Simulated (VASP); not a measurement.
Set up this calculation in VASP 6.6.1, as the native input.

| Quantity | Value |
| --- | --- |
| Task | single point |
| Functional | PBEsol |
| Potentials or basis | VASP PAW PBE potentials, release 64 (C) |
| Cutoff | 520 eV |
| k mesh | 13 × 13 × 7 |
| Occupations | fermi-dirac, width 0.05 eV |
| Spin | no spin polarisation |
| Dipole correction | no |
| Further INCAR settings | ALGO = Normal; EDIFF = 1e-06; NBANDS = 16 |

The structure of C lies in POSCAR:

```
C
1.0
    2.4303845234      0.0000000000      0.0000000000
   -1.2151922617      2.1047747382      0.0000000000
    0.0000000000      0.0000000000      4.0466595547
C
4
Direct
    0.3333333333      0.6666666667      0.0627973083
    0.6666666667      0.3333333333      0.5627973083
    0.3333333333      0.6666666667      0.4372026917
    0.6666666667      0.3333333333      0.9372026917
```

These files were run (other wordings do the same):

INCAR

```
ALGO = Normal
EDIFF = 1E-6
ENCUT = 520
GGA = PS
ISIF = 2
ISMEAR = -1
LASPH = T
LCHARG = F
LREAL = F
LWAVE = F
NBANDS = 16
NELM = 60
PREC = Accurate
SIGMA = 0.05
```

KPOINTS

```
k-points
0
Gamma
  13 13 7
```

Potentials or basis: VASP PAW PBE potentials, release 64 (C).

Command:

```sh
$ cat potpaw_PBE.64/C/POTCAR > POTCAR
$ mpirun -np 1 vasp_std > vasp.out
```

It gave:

```json
{"Pressure": "45.3 GPa", "Largest force": "0.115 eV/Å", "Band gap on the k mesh": "2.88 eV, indirect (least direct gap 5.06 eV)"}
```

Caveat: the pressure on the cell as given is tens of GPa; the PAW data sets were made with another functional, which shifts forces and pressure a little; an odd mesh through Γ misses points on the zone boundary, where band edges often lie.

It took 22 s on 1 thread of Intel(R) Xeon(R) Platinum 8559C (Emerald Rapids), on a shared host, peak memory 0.13 GiB.
